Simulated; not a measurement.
A disordered cell of LaF3 beside its crystal

Computed with a plane-wave PAW code (scalar-relativistic, PAW set soft_2): PBE, no spin polarisation, 420 eV cutoff. The crystal was solved on a k mesh of 6×6×4 points, the disordered cell on 2×2×2.

The crystal, relaxed (space group 194):

```cif
data_structure
_symmetry_space_group_name_H-M 'P 1'
_symmetry_Int_Tables_number 1
_cell_length_a 4.1988
_cell_length_b 4.1988
_cell_length_c 7.3832
_cell_angle_alpha 90.000
_cell_angle_beta 90.000
_cell_angle_gamma 120.000
_cell_volume 112.73
loop_
_atom_site_label
_atom_site_type_symbol
_atom_site_fract_x
_atom_site_fract_y
_atom_site_fract_z
_atom_site_occupancy
La1 La 0.33333 0.66667 0.25000 1
La2 La 0.66667 0.33333 0.75000 1
F1 F 0.00000 0.00000 0.25000 1
F2 F 0.00000 0.00000 0.75000 1
F3 F 0.33333 0.66667 0.57845 1
F4 F 0.66667 0.33333 0.07845 1
F5 F 0.66667 0.33333 0.42155 1
F6 F 0.33333 0.66667 0.92155 1
```

24 atoms were packed at random into a cubic cell of 22 % more volume than the crystal, run there for 480 fs with a thermostat set to 2530 K, cooled for 480 fs (to 540 K at the end) and relaxed with the volume free. That is too short for the atoms to find their places (mean square shift in the hot run: La 0.3, F 1.9 Å²), so the result is one frozen random packing, not an equilibrated glass.

How do coordination, energy and volume compare with the crystal's?



| neighbours | within (Å) | crystal, mean (range) | disordered, mean (range) | mean distance, crystal (Å) | mean distance, disordered (Å) |
| --- | --- | --- | --- | --- | --- |
| F around La | 3.15 | 11.0 | 8.3 (7 to 9) | 2.59 | 2.50 |

The disordered cell lies 0.08 eV an atom above the crystal and takes 23 % more volume. That lies within a few per cent of the volume it was packed at and isn't the density of an equilibrated glass. Its gap on the mesh is 5.88 eV, against 5.81 eV in the crystal. Bader charges: La 2.31 to 2.33 e, F -0.80 to -0.75 e.

The disordered cell:

```
LaF3 disordered
1.0
     7.4746    0.0000    0.0000
     0.0000    7.4746    0.0000
     0.0000    0.0000    7.4746
F La
18 6
Direct
  0.2351 0.6425 0.5992
  0.0427 0.1926 0.5524
  0.1929 0.9688 0.9393
  0.5223 0.8610 0.0927
  0.4677 0.9321 0.7382
  0.6047 0.5847 0.8695
  0.7618 0.2681 0.0806
  0.9909 0.5218 0.9028
  0.4702 0.1596 0.3544
  0.6805 0.2189 0.7359
  0.8532 0.9109 0.2509
  0.1760 0.2489 0.1280
  0.8645 0.9202 0.7648
  0.2959 0.3325 0.7925
  0.6174 0.6937 0.4178
  0.1564 0.6510 0.1839
  0.9166 0.4639 0.3603
  0.4597 0.4625 0.1559
  0.7732 0.6249 0.1385
  0.9881 0.2003 0.8608
  0.2226 0.4150 0.3932
  0.3079 0.6738 0.9011
  0.6849 0.9773 0.5108
  0.4755 0.1589 0.9965
```

Caveats: relaxed at the zone centre alone, so forces of up to 0.1 eV/Å are left on the mesh used here; the cell was held cubic, which leaves uneven stresses of up to 0.6 GPa; so small a difference in energy isn't settled by these runs; one small cell; the crystal itself isn't shown to be the stable phase.

Wall time of the runs, where recorded: PBE cell relaxation (3 runs, 8 to 24 atoms), 4.2 to 18 s each; PBE single point (24 atoms), 29 s; PBE dynamics run (2 runs, 24 atoms), 4 to 4.2 min each. They ran on 8 threads of Arm Neoverse V1. Launch command: `dft run input.yaml --threads 8 --pin off --max-ram 14336MiB --backend cpu --events-out ev --progress --plain --runs-dir out`. The times give a sense of scale, and aren't a controlled comparison. The hosts were shared, and the program was a development build.
